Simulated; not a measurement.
## P started on a S site in 1H monolayer WS2, 48 atoms

The calculation used DFT, PBEsol, PAW, plane waves.

Command:

```sh
dft run in.yaml --threads 8 --pin off --max-ram 118750MiB --runs-dir r --events-out ev --progress --plain --backend cuda --devices 0,
```

The input less its lattice and atoms (starting moments on atoms near the defect: 1 μB in all):

```yaml
kpoints:
  mp_grid: { grid: [1, 1, 1] }
hamiltonian:
  xc: pbesol
magnetization:
  spin_polarized: true
scf:
  occupations: { method: fermi_dirac, width: 0.01 }
relax:
  f_tol: 0.03
  max_steps: 80
  escape_saddle: false
  adjacent_minimum: "off"
output:
  forces: true
  eigenvalues: true
  populations: true
```

Start:

```xyz
48
Lattice="12.5813 0.0000 0.0000 -6.2907 10.8958 0.0000 0.0000 0.0000 18.0000" Properties=species:S:1:pos:R:3 pbc="T T T"
W     0.0033    1.8201    9.0056
W    -1.5677    4.5226    9.0230
W    -3.1248    7.2583    8.9917
W    -4.7299    9.9563    8.9556
W     3.1568    1.8331    8.9906
W     1.5837    4.5362    8.9469
W    -0.0370    7.2358    8.9840
W    -1.5809    9.9653    8.9976
W     6.2778    1.8139    9.0208
W     4.7233    4.5260    9.0231
W     3.1182    7.2455    8.9891
W     1.5800    9.9955    9.0106
W     9.4055    1.7909    8.9839
W     7.8831    4.5301    9.0300
W     6.3032    7.2885    9.0060
W     4.7147    9.9742    9.0388
S     1.5858    0.9328   10.5626
S     0.0168    3.6397   10.5544
S    -1.5643    6.3411   10.5569
S    -3.1436    9.0672   10.5784
S     4.6919    0.9358   10.5670
S     1.5936    6.3032   10.5411
S    -0.0166    9.0609   10.5521
S     7.8715    0.9097   10.5981
S     6.2878    3.6108   10.5953
S     4.6949    6.3730   10.6012
S     3.1714    9.0394   10.5299
S    10.9926    0.9145   10.5693
S     9.4113    3.6253   10.6090
S     7.8468    6.3678   10.5773
S     6.2942    9.0996   10.5709
S     1.5884    0.9021    7.4257
S    -0.0364    3.6166    7.4582
S    -1.5719    6.3759    7.4304
S    -3.1550    9.0318    7.4522
S     4.7219    0.8824    7.4135
S     3.1489    3.6042    7.4019
S     1.5700    6.3415    7.4165
S    -0.0204    9.1211    7.4668
S     7.8398    0.9253    7.4362
S     6.3159    3.6333    7.4150
S     4.7488    6.3652    7.4195
S     3.1345    9.1105    7.4301
S    10.9690    0.8781    7.4175
S     9.4749    3.5875    7.4521
S     7.8695    6.3160    7.4381
S     6.2973    9.0640    7.4397
P     3.1692    3.6386   10.5476
```

Steps:

```json
{"step": "start", "energy less the first (eV)": "0.000", "largest force component (eV/Å)": "1.358"}
{"step": "1", "energy less the first (eV)": "-0.359", "largest force component (eV/Å)": "0.689"}
{"step": "2", "energy less the first (eV)": "-0.512", "largest force component (eV/Å)": "0.067"}
{"step": "3", "energy less the first (eV)": "-0.513", "largest force component (eV/Å)": "0.013"}
```

A structure on the way, about -0.36 eV from the start:

```
W S P
1.0
    12.58135    0.00000    0.00000
    -6.29067   10.89577    0.00000
     0.00000    0.00000   18.00000
W S P
16 31 1
Direct
  0.08010 0.16494 0.50040
  0.08507 0.41740 0.49954
  0.08193 0.66586 0.50032
  0.08474 0.91814 0.50058
  0.33101 0.16427 0.50007
  0.33259 0.41724 0.50030
  0.33746 0.66830 0.49978
  0.33547 0.91736 0.49981
  0.58461 0.16437 0.50039
  0.58079 0.41522 0.49960
  0.58530 0.66922 0.50039
  0.58056 0.91374 0.49960
  0.83572 0.16716 0.50084
  0.83092 0.41598 0.49955
  0.82996 0.66318 0.49948
  0.83096 0.91477 0.49941
  0.16463 0.08309 0.58683
  0.16515 0.33155 0.58672
  0.16955 0.58486 0.58581
  0.16805 0.83385 0.58627
  0.41707 0.08236 0.58629
  0.41841 0.58484 0.58664
  0.41703 0.83336 0.58770
  0.66620 0.07986 0.58624
  0.66511 0.33292 0.58574
  0.66495 0.58103 0.58599
  0.66586 0.83456 0.58742
  0.91493 0.07984 0.58729
  0.91817 0.33505 0.58545
  0.91499 0.58176 0.58652
  0.91505 0.83118 0.58525
  0.16317 0.08294 0.41323
  0.16534 0.33082 0.41327
  0.16863 0.58471 0.41428
  0.16736 0.83373 0.41419
  0.41867 0.08404 0.41370
  0.41496 0.33229 0.41332
  0.41942 0.58466 0.41324
  0.41625 0.83263 0.41219
  0.66852 0.08189 0.41454
  0.66408 0.33011 0.41409
  0.66353 0.58258 0.41352
  0.66455 0.83196 0.41225
  0.91642 0.08242 0.41340
  0.91622 0.33422 0.41462
  0.91646 0.58276 0.41324
  0.91704 0.83242 0.41484
  0.41476 0.33190 0.58702
```

End:

```xyz
48
Lattice="12.5813 0.0000 0.0000 -6.2907 10.8958 0.0000 0.0000 0.0000 18.0000" Properties=species:S:1:pos:R:3 pbc="T T T"
W    -0.0085    1.8049    9.0053
W    -1.5734    4.5306    8.9951
W    -3.1464    7.2571    8.9951
W    -4.7210    9.9825    8.9950
W     3.1443    1.8110    9.0066
W     1.5734    4.5321    9.0065
W     0.0013    7.2580    8.9951
W    -1.5717    9.9824    8.9952
W     6.2971    1.8048    9.0054
W     4.7152    4.5321    9.0064
W     3.1442    7.2657    9.0051
W     1.5732    9.9818    9.0002
W     9.4350    1.8073    9.0003
W     7.8620    4.5307    8.9951
W     6.2873    7.2580    8.9949
W     4.7154    9.9818    9.0001
S     1.5684    0.8981   10.5616
S    -0.0052    3.6240   10.5616
S    -1.5734    6.3489   10.5561
S    -3.1464    9.0733   10.5561
S     4.7201    0.8981   10.5617
S     1.5707    6.3533   10.5616
S    -0.0015    9.0726   10.5559
S     7.8677    0.8980   10.5645
S     6.2938    3.6241   10.5615
S     4.7180    6.3533   10.5614
S     3.1443    9.0791   10.5644
S    11.0023    0.8980   10.5645
S     9.4349    3.6258   10.5559
S     7.8619    6.3490   10.5560
S     6.2901    9.0726   10.5556
S     1.5627    0.9042    7.4424
S    -0.0030    3.6159    7.4424
S    -1.5731    6.3488    7.4359
S    -3.1463    9.0737    7.4359
S     4.7259    0.9041    7.4425
S     3.1442    3.6250    7.4391
S     1.5786    6.3553    7.4423
S     0.0023    9.0750    7.4402
S     7.8631    0.9007    7.4391
S     6.2916    3.6158    7.4424
S     4.7099    6.3553    7.4422
S     3.1442    9.0740    7.4388
S    11.0068    0.9008    7.4390
S     9.4350    3.6212    7.4403
S     7.8618    6.3486    7.4358
S     6.2862    9.0750    7.4400
P     3.1443    3.6252   10.5839
```

The calculation finished and met its thresholds.

Time: 7.9 s of wall time on one NVIDIA GB300 with 8 processor threads, on a host shared with other runs; peak host memory 2.5 GiB.

Task: How much energy did the relaxation gain, and which atom moved most?

Result: 0.51 eV in 3 steps, from a start with small random displacements; atom 6 (W) moved 0.06 Å, the median atom 0.04 Å (drift of the whole cell removed).
